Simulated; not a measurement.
Computed with DFT PBE, scalar-relativistic, plane waves, PAW. Settings: cutoff 420 eV, Γ-centred meshes spaced at most about 0.3 Å⁻¹, and about 0.25 Å⁻¹ or finer for metals (2π included), Gaussian smearing. Spin is collinear in cells that carry moments; the others ran without spin or lost their moments.

Temperature and zero-point effects are left out.

Problem. Which of these relaxed structures of ZnO₅ is the lowest in energy?
A.
(no moments)
Space group C2/m (No. 12). a = 4.386 Å, b = 4.386 Å, c = 8.997 Å, α = 90.00°, β = 97.48°, γ = 90.00°
```tsv
atom	site	symmetry	x	y	z
Zn	2b	2/m	0.5000	0.0000	0.0000
O	8j	1	0.7319	0.7498	0.4321
O	2a	2/m	0.0000	0.0000	0.0000
```

B.
(parallel moments up to 0.5 μB)
Space group P6/mmm (No. 191). a = 6.491 Å, b = 6.491 Å, c = 3.583 Å, α = 90.00°, β = 90.00°, γ = 120.00°
```csv
atom,site,symmetry,x,y,z
Zn,1a,6/mmm,0.0000,0.0000,0.0000
O,1b,6/mmm,0.0000,0.0000,0.5000
O,4h,3m.,0.3333,0.6667,0.3311
```

Solution. B. The other, A, lies 56 meV/atom higher. Counting O atoms around Zn (those within 1.25 times the shortest such distance or 1.15 times the sum of covalent radii, 1.27 where that leaves under three): B has Zn 2; A has Zn 4. B and A both hold O–O pairs. Both come from invented guesses. The lowest form computed isn't among them: it has space group P3m1 (No. 156), 19.5 Å³/atom and lies 204 meV/atom below the best shown.

Weakly bound directions are ill-defined at this level, which has no dispersion term (P6/mmm, C2/m), and this can change margins and order among such cells. A magnetic state wasn't ruled out in cells without spin, among them C2/m. Another magnetic order may lie lower. Cells relaxed within their symmetry can be saddle points. Some structure types and database cells were kept out of the candidates from the start, so a known form may be missing.
